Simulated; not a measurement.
Two free-standing sheets computed with an electronic-structure code: LiH (honeycomb monolayer, relaxed with r2SCAN, a = 3.088 Å); WGe2N4 (MoSi2N4-type monolayer, relaxed with r2SCAN, a = 2.998 Å). These are one-electron levels of isolated sheets against the vacuum level; interface dipoles and quasiparticle corrections are left out. Simulated, non-magnetic, generated structures, which need not be known phases.

| level | LiH valence top (eV) | LiH conduction bottom (eV) | WGe2N4 valence top (eV) | WGe2N4 conduction bottom (eV) |
| --- | --- | --- | --- | --- |
| r2SCAN | -5.58 | -1.55 | -5.31 | -3.91 |
| HSE06 | -6.10 | -1.62 | -5.55 | -3.82 |
| PBE0 | -6.50 | -1.29 | -5.89 | -3.50 |

Work out the band offsets of the pair with HSE06.
Valence offset: -5.55 − (-6.10) = 0.55 eV, with WGe2N4 on top. Conduction offset: |-1.62 − (-3.82)| = 2.20 eV, with WGe2N4 lower.

Which type of alignment is that, and where do carriers collect?
Type I: both edges of WGe2N4 lie inside the gap of LiH, so electrons and holes collect in WGe2N4. All levels in the table give this type.

What is the lattice mismatch?
(2.998 − 3.088)/3.088 = -2.9 %, so a stack forms a moiré pattern or strains both layers.

Do the edges of LiH straddle the water redox levels at pH 0, −4.44 and −5.67 eV?
The conduction bottom, -1.62 eV, lies 2.82 eV above H⁺/H₂, and the valence top, -6.10 eV, 0.43 eV below O₂/H₂O: yes, before overpotentials and solvation.

Spin-orbit coupling is left out, which matters wherever the heavy atoms make up the band edges.

Where an edge lies off the special points, it is a point of the mesh or the k point where a search put PBE's edge or least direct gap, reused for the other functionals, whose own edges may lie a little apart.

The meshes of the hybrids are coarse, so their gaps aren't converged to the digits shown.

For some runs the program warns that the potential is rough where the density is thin, which bears on empty states near the vacuum.

Timing: 12 timed runs behind this (inputs of 2 to 7 atoms) took 2.1 s to 2.1 min of wall time each (median 9.9 s), on 2 to 4 threads of AMD EPYC 7R13 (Zen 3) or Arm Neoverse V2, plus one NVIDIA H100 GPU for 4 of the runs. For example: PBE band structure (2 runs), 2.1 to 12 s each on 2 to 4 threads; HSE06 single point (2 runs), 7.3 s to 2.1 min each on 2 to 4 threads, plus one NVIDIA H100 GPU for one of the runs. This isn't a like-for-like benchmark. The hosts were shared, and the program was a development build.
